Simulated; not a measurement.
An input:

```yaml
crystal:
  lattice:
    - [14.0, 0.0, 0.0]
    - [0.0, 14.4, 0.0]
    - [0.0, 0.0, 14.8]
  atoms:
    - { symbol: Rh, position: [0.5, 0.5, 0.5], spin: 5.0 }
  symmetry: { detect: false, time_reversal: true }
hamiltonian:
  xc: lda
  pseudopotentials:
    kind: paw
    paw:
      Rh: "pseudopotentials/Rh.paw"
basis:
  ecutwfc: 420
  fft_grid_basis: typed
kpoints:
  mp_grid: { grid: [1, 1, 1], shift: [0, 0, 0] }
magnetization:
  spin_polarized: true
scf:
  occupations: { method: fermi_dirac, width: 0.01 }
```

Terminal output

```
Warning: the record states the generating functional pbe (its physics header spells it `PBE`), which answers neither for hamiltonian.xc's functional nor for the lda family's — results may be inconsistent (PPs are generated against a specific XC)
Warning: where an SCF of this run starts from atoms to list the orders of its open shells, Rh (site 0, from 0) starts with 2.00 μB on its 4d shell and 1.00 μB on its 5s shell, in the place of the 5.00 μB that the deck gives it: its open shells can hold no more by Hund's first rule. To start from spheres of the given moment, type scf.initial_density.shell_occupations: []
Engine: dft, aarch64-unknown-linux-gnu
Pseudopotentials: kind: paw
Pseudopotential: Rh, paw, valence charge 17, recommended cutoff 420 eV (normal) 
Functional definition: SPW92
  exchange = slater_x
  correlation = pw_c
Crystal: 1 atoms, lattice volume = 2983.680 Å³
Basis set: ecut = 420 eV, 58327 PW (Γ)
Bands: 15, of which v1, the nominal top of the filled ones, is band 9 counted from 1 (8 counted from 0)
Symmetry: 1 space group operations
k-points: 1
Non-local potential: Rh, projectors of the file, l = 0: 3, l = 1: 2, l = 2: 2, l = 3: 1
PAW form: soft (Blöchl's): semilocal exchange-correlation on the pseudo side does not see the compensation charge
PAW frozen core: Rh, regenerated for the run's functional, and the local potential with it (the file was generated under x = pbe(κ = 0.804, μ = 0.2195149727645171), c = pbe(β = 0.06672455060314922))
PAW one-centre angular grid: Rh, 590 points (default); XC on 64 Gauss nodes
Initial density: superposition of atomic densities (neutral atoms: chi_scale 0, normalization atom)
Starting moments: Σ|m| = 5 μB on 1 of 1 site
Initial wavefunctions: pseudopotential atomic-orbital guess
Functional: x = slater, c = lda
iter 1 solved again at ethr=7.48e-4 eV; its pass at ethr=3.10e-3 eV (dr2=1.27e-1 eV) is discarded
SCF iter   1: F=—  HF=-6270.907459 eV  |F-HF|=—  |Δ(HF+E_count)|=         —  Δρ=1.80e-3 (↑5.25e-4 ↓1.80e-3)  dr2=1.27e-1  dr2_m=3.13e-2  M=2.518 μB ∫|m|=2.522 μB  β_m=0.30  ethr=7.48e-4  ⟨swp⟩=1.0  Hψ=250  notcnv=0
Mixer restart at iter 1: flushing history
spin=Collinear: Resta preconditioning applied to the charge; magnetization (m = ρ↑ − ρ↓) channel mixes plain (no charge-response kernel on spin).
SCF iter   2: F=—  HF=-6270.947830 eV  |F-HF|=—  |Δ(HF+E_count)|=   4.04e-2  Δρ=7.34e-4 (↑7.34e-4 ↓6.75e-4)  dr2=4.79e-3  dr2_m=1.24e-2  M=2.582 μB ∫|m|=2.587 μB  β_m=0.34  ethr=7.45e-4  ⟨swp⟩=2.0  Hψ=45  notcnv=0
SCF iter   3: F=—  HF=-6270.950374 eV  |F-HF|=—  |Δ(HF+E_count)|=   2.54e-3  Δρ=8.53e-4 (↑5.04e-4 ↓8.53e-4)  dr2=1.18e-2  dr2_m=1.22e-2  M=2.469 μB ∫|m|=2.473 μB  β_m=0.08  ethr=2.82e-5  ⟨swp⟩=4.5  Hψ=71  notcnv=0  defer=1
SCF iter   4: F=—  HF=-6270.966336 eV  |F-HF|=—  |Δ(HF+E_count)|=   1.60e-2  Δρ=5.41e-4 (↑5.41e-4 ↓4.90e-4)  dr2=1.29e-3  dr2_m=6.89e-3  M=2.435 μB ∫|m|=2.439 μB  β_m=0.27  ethr=2.82e-5  ⟨swp⟩=4.0  Hψ=70  notcnv=0  defer=1
SCF iter   5: F=—  HF=-6270.984934 eV  |F-HF|=—  |Δ(HF+E_count)|=   1.86e-2  Δρ=3.40e-4 (↑3.19e-4 ↓3.40e-4)  dr2=6.43e-4  dr2_m=2.51e-3  M=2.190 μB ∫|m|=2.194 μB  β_m=0.72  ethr=7.61e-6  ⟨swp⟩=5.5  Hψ=91  notcnv=0  defer=1
...
SCF iter   9: F=—  HF=-6271.066160 eV  |F-HF|=—  |Δ(HF+E_count)|=   1.10e-7  Δρ=5.54e-6 (↑3.09e-7 ↓5.54e-6)  dr2=2.79e-7  dr2_m=2.00e-7  M=2.406 μB ∫|m|=2.445 μB  ethr=7.27e-9  ⟨swp⟩=1.5  Hψ=78  notcnv=0
SCF iter  10: F=-6271.066160 eV  HF=-6271.066160 eV  |F-HF|=7.37e-11  |Δ(HF+E_count)|=   1.75e-8  Δρ=1.38e-7 (↑1.20e-7 ↓1.38e-7)  dr2=2.94e-10  dr2_m=2.31e-10  M=2.406 μB ∫|m|=2.445 μB  ethr=5.88e-10  ⟨swp⟩=1.0  Hψ=68  notcnv=0
SCF iter  11: F=-6271.066160 eV  HF=-6271.066160 eV  |F-HF|=1.52e-10  |Δ(HF+E_count)|=  4.55e-11  Δρ=1.38e-7 (↑1.29e-7 ↓1.38e-7)  dr2=3.97e-10  dr2_m=2.41e-10  M=2.406 μB ∫|m|=2.445 μB  ethr=1.73e-12  ⟨swp⟩=1.0  Hψ=97  notcnv=0
SCF 2 converged in 11 iterations: F = -6271.066160 eV  dr2 = 3.97e-10
Following a flipped spin beside the converged state, stage 2: an SCF sets out from the point that it leads to. Its free energy F lies at F - F(close) = +8.664e-2 eV
SCF iter   1: F=—  HF=-6271.107186 eV  |F-HF|=—  |Δ(HF+E_count)|=         —  Δρ=1.03e-3 (↑1.03e-3 ↓9.58e-4)  dr2=1.03e-1  dr2_m=1.28e-3  M=1.000 μB ∫|m|=1.924 μB  ethr=5.88e-6  ⟨swp⟩=5.0  Hψ=335  notcnv=0
spin=Collinear: Resta preconditioning applied to the charge; magnetization (m = ρ↑ − ρ↓) channel mixes plain (no charge-response kernel on spin).
SCF iter   2: F=—  HF=-6271.076468 eV  |F-HF|=—  |Δ(HF+E_count)|=   3.07e-2  Δρ=6.86e-4 (↑6.86e-4 ↓6.85e-4)  dr2=5.22e-2  dr2_m=6.52e-4  M=1.000 μB ∫|m|=1.768 μB  ethr=5.88e-6  ⟨swp⟩=12.0  Hψ=289  notcnv=0
SCF iter   3: F=—  HF=-6271.066187 eV  |F-HF|=—  |Δ(HF+E_count)|=   1.03e-2  Δρ=5.59e-5 (↑3.10e-5 ↓5.59e-5)  dr2=7.10e-5  dr2_m=1.83e-5  M=1.000 μB ∫|m|=1.830 μB  ethr=5.88e-6  ⟨swp⟩=7.5  Hψ=206  notcnv=0
SCF iter   4: F=—  HF=-6271.066172 eV  |F-HF|=—  |Δ(HF+E_count)|=   1.54e-5  Δρ=2.40e-6 (↑2.40e-6 ↓1.61e-6)  dr2=2.09e-7  dr2_m=2.43e-8  M=1.000 μB ∫|m|=1.831 μB  ethr=4.18e-7  ⟨swp⟩=6.5  Hψ=138  notcnv=0
SCF iter   5: F=-6271.066172 eV  HF=-6271.066172 eV  |F-HF|=2.16e-10  |Δ(HF+E_count)|=   1.24e-8  Δρ=2.95e-7 (↑1.61e-7 ↓2.95e-7)  dr2=8.32e-10  dr2_m=1.04e-9  M=1.000 μB ∫|m|=1.831 μB  ethr=5.88e-10  ⟨swp⟩=1.0  Hψ=82  notcnv=0
SCF iter   6: F=-6271.066172 eV  HF=-6271.066172 eV  |F-HF|=2.64e-10  |Δ(HF+E_count)|=  1.91e-11  Δρ=2.95e-7 (↑1.68e-7 ↓2.95e-7)  dr2=8.85e-10  dr2_m=1.05e-9  M=1.000 μB ∫|m|=1.831 μB  ethr=4.90e-12  ⟨swp⟩=1.0  Hψ=102  notcnv=0
SCF 3 converged in 6 iterations: F = -6271.066172 eV  dr2 = 8.85e-10
at 3 of the mixer's solves, the last at iteration 7, it left a direction of its history that read negative out of its fit and stepped the other way along it
SCF converged after 32 iterations
an eigenvalue changed by more than its tolerance at an iteration that met the thresholds in force, so the SCF went on 7 times, its first undamped step at iteration 25: the last check found none over its tolerance
Magnetization: 2.4063 μB (9.7031 up, 7.2969 down)
Absolute magnetization: 2.4363 μB (∫|ρ↑−ρ↓|, with the PAW one-centre terms)
Spin contamination: 0.0005 ħ² per cell (⟨S²⟩ above its minimum at these occupations)
Per-site moments (μB) at R_I (Å): [(2.406243815753705, 5.775)]
Free energy (F): -6271.066160 eV
Harris-Foulkes:  -6271.066160 eV  (|F-HF|=1.03e-10)
Internal energy: -6271.051679 eV  (E = F + TS)
E sigma→0 (E₀):  -6271.058920 eV
Entropy (-TS):   -0.014481 eV (-14.481 meV/atom)
Fermi energy:    -4.477161 eV
--- Per-component energies (eV) ---
  E_band       = -506.091114
  E_kinetic    = 573.670089
  E_local      = -5349.047422  (includes V_loc(G=0)·N_el)
  E_nonlocal   = 371.608565
  E_hartree    = 2223.940293
  E_xc         = -213.129351
  E_vxc        = -268.442560  (∫ρ·V_xc dr)
  E_paw        = -3468.953908  (= ΣΔE_a)
  E_vpaw       = -281.760159  (= ΣTr[D̂ρ^β])
  E_aug_tail   = 0.000788  (compensation charges beyond the density's cutoff)
  E_ewald      = -409.763215
  E_core_change = 0.622482  (= ΣΔE_core)
  E_smearing   = -0.014481  (= −TS)
  E_closure    = -0.000000  (closes the sum)
  Σ components = -6271.066160   (vs F -6271.066160, Δ=0.00e0)
--- Band table (eV) ---
  k-point 0 ↑: bands = ["-81.8618", "-49.9058", "-49.9058", "-49.9058", "-6.0698", "-6.0698", "-5.5237", "-5.5237", "-5.5237", "-4.4858", "-0.8564", "-0.8550", "-0.8534", "0.0049", "0.6577"]
  k-point 0 ↓: bands = ["-80.8133", "-48.8053", "-48.8053", "-48.8053", "-4.6980", "-4.6980", "-4.6980", "-4.4597", "-4.4597", "-3.6667", "-0.4054", "-0.4022", "-0.3986", "0.0363", "0.6722"]
```

The run behind this took 2.3 min on 2 threads (processor not recorded). The program was a development build.
